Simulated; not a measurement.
# OsBr₄: from a guess to a relaxed structure

The calculation used DFT PBE, scalar-relativistic, plane waves, PAW. Cutoff 420 eV, Gaussian smearing, Γ-centred meshes. Cell and atoms relax first on a coarse mesh, the cell is then made exact in the group found at 0.06 to 0.08 Å, and last on a converged mesh; the steps can't lower the symmetry of their start. Collinear spin, starting moments Os 1.0 μB; the moments died out early, so the last step has no spin.

The guess for OsBr₄ was made by a generator: random cell by space group and Wyckoff sites (I-43m, No. 217). The dimensions are guesses.

```xyz
5
Lattice="-3.4901 3.4901 3.4901 3.4901 -3.4901 3.4901 3.4901 3.4901 -3.4901" Properties=species:S:1:pos:R:3 pbc="T T T"
Os    0.0000    0.0000    0.0000
Br    2.2460    2.2460    2.2460
Br    1.2440    1.2440   -1.2440
Br    1.2440   -1.2440    1.2440
Br   -1.2440    1.2440    1.2440
```

Energies over the elements count from the elements' standard structures at the same level, with no fitted energy shifts. The references include crystalline Br.

Question: Where does the relaxation end?

Answer: The symmetry stays I-43m (No. 217). The volume per atom grows by 58.7 %, from 34.0 to 54.0 Å³. The shortest distance goes from 2.15 Å (Os–Br) to 2.35 Å (Os–Br). Conventional cell: a = 8.142 Å. Os has 4 Br at 2.35 Å; Br is surrounded by 1 Os at 2.35 Å.

```cif
data_structure
_symmetry_space_group_name_H-M 'I-43m'
_symmetry_Int_Tables_number 217
_cell_length_a 8.1425
_cell_length_b 8.1425
_cell_length_c 8.1425
_cell_angle_alpha 90.000
_cell_angle_beta 90.000
_cell_angle_gamma 90.000
_cell_volume 539.85
loop_
_atom_site_label
_atom_site_type_symbol
_atom_site_symmetry_multiplicity
_atom_site_Wyckoff_symbol
_atom_site_fract_x
_atom_site_fract_y
_atom_site_fract_z
_atom_site_occupancy
Os1 Os 2 a 0.00000 0.00000 0.00000 1
Br1 Br 8 c 0.33371 0.33371 0.33371 1
```

Question: How does it come out in energy, and is it a metal?

Answer:

- Formation energy: +0.089 eV/atom
- Gap on the 6×6×6 mesh of the 5-atom cell: 0.70 eV

A positive value: parting into the elements would lower its energy.

The last run used Gaussian smearing of 0.02 eV. Weakly bound directions are ill-defined at this level, which has no dispersion term. These runs have no spin–orbit coupling, which can matter for Os. Kohn–Sham gaps at this level usually fall short of measured ones. The reference form of Br is held partly by dispersion forces, which this level lacks. A structure relaxed within its symmetry needn't be a true minimum. Another cell of the same search, in Cmmm, lies 214 meV/atom lower, so this cell isn't the stable form at this level.

Cost: 4 of the runs behind this (PBE cell relaxation; inputs of 5 atoms) needed 19 s to 15 min of wall time each, on one thread of Arm Neoverse V2. Launch command: `dft run input.yaml --threads 1 --pin off --max-ram 2560MiB --backend cpu --events-out ev --progress --plain --runs-dir out`. The hosts were shared, and the program was a development build.
